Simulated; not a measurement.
**Notes on ScHS**

```
CELL_PARAMETERS angstrom
6.52309 0.00000 0.00000
0.00000 4.17735 0.00000
0.00000 0.00000 8.30992
ATOMIC_POSITIONS crystal
H 0.00000 0.98587 0.43394
H 0.00000 0.01413 0.93394
H 0.50000 0.12447 0.99964
H 0.50000 0.87553 0.49964
S 0.50000 0.46666 0.99982
S 0.50000 0.53334 0.49982
S 0.00000 0.99758 0.26209
S 0.00000 0.00242 0.76209
Sc 0.25018 0.50050 0.74856
Sc 0.74982 0.49950 0.24856
Sc 0.74982 0.50050 0.74856
Sc 0.25018 0.49950 0.24856
```

Single point with PBE, no spin polarisation. Cutoff 420 eV, PAW datasets, 5×8×4 Γ-centred k mesh, fermi-dirac filling (width 0.1 eV).

- Stress: The pressure is -4.3 GPa (compression positive), so with the atoms held at these fractions the cell would first shrink.
- Formation energy: -0.34 eV an atom against the elements' usual phases (free molecules for gases, crystals otherwise, with no correction for O₂ or N₂), so it is bound against them; other compounds may still compete. Relaxing would lower it.
- Forces: The largest is on H4 (and as large on other atoms): 0.24 eV/Å, components (0.00, 0.23, -0.04). It makes 171° with the line to a nearest neighbour, S6 at 1.43 Å, pointing away from it.
- At the Fermi level: It is a metal, with about 8.5 states/eV a cell as the mean within 0.25 eV of the Fermi level, mostly Sc d (67 %).

Origin: a known structure type with other elements, at an estimated volume, so it need not be a known compound. Caveats: many states at the Fermi level without spin polarisation, so a magnetic state may lie lower.

Timing: the run behind this (12 atoms in its input) needed 49 s of wall time on one thread of Intel Xeon 6975P-C (Granite Rapids). The command was `dft run input.yaml --threads 1 --pin off --max-ram 2560MiB --backend cpu --events-out ev --progress --plain --runs-dir out`. The host was shared with other jobs. The program was a development build.
